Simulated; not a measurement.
The calculation used DFT PBE, scalar-relativistic, plane waves, PAW. Settings: cutoff 420 eV, Γ-centred meshes spaced at most about 0.3 Å⁻¹, and about 0.25 Å⁻¹ or finer for metals (2π included), Gaussian smearing. No spin polarisation.

All energies are static (0 K, no zero-point motion).

Question: Order these relaxed structures of Si3B by energy, lowest first, with the energy over the lowest of them.
1.

```
CELL_PARAMETERS angstrom
3.47981 0.00000 0.00000
-1.73991 3.01361 0.00000
0.00000 0.00000 11.34095
ATOMIC_POSITIONS crystal
Si 0.00000 0.00000 0.25000
Si 0.00000 0.00000 0.75000
Si 0.33333 0.66667 0.55492
Si 0.66667 0.33333 0.05492
Si 0.33333 0.66667 0.94508
Si 0.66667 0.33333 0.44508
B 0.33333 0.66667 0.25000
B 0.66667 0.33333 0.75000
```

2.

```
CELL_PARAMETERS angstrom
3.66035 0.00000 0.00000
0.00000 3.66035 0.00000
0.00000 0.00000 3.66035
ATOMIC_POSITIONS crystal
Si 0.00000 0.50000 0.50000
Si 0.50000 0.00000 0.50000
Si 0.50000 0.50000 0.00000
B 0.00000 0.00000 0.00000
```

Answer: 1 (0 meV/atom), 2 (321 meV/atom). Forms: cell 1 P6_3/mmc; cell 2 Cu3Au (L1_2) type, Pm-3m. Counting Si atoms around B (those within 1.25 times the shortest such distance or 1.15 times the sum of covalent radii; the shortest distance is added where it is long for a bond): cell 1 has B 3; cell 2 has B 12 from 2.6 Å. Cell 1 holds Si–Si nets (shortest 2.36 Å); in cell 2 the shortest Si–Si distance is 2.59 Å, near bonding range too. Both come from invented guesses. The lowest form computed isn't among them: it has Si and B ordered on diamond sites, space group Pmmn (No. 59), 16.2 Å³/atom and lies 0.48 eV/atom below the best shown. Even the lowest of the cells shown lies +0.64 eV/atom against the elements.

Weakly bound directions are ill-defined at this level, which has no dispersion term (P6_3/mmc), and this can change margins and order among such cells. Cells relaxed within their symmetry can be saddle points. Some candidate types were left out of the draw beforehand, so a known form may be missing.
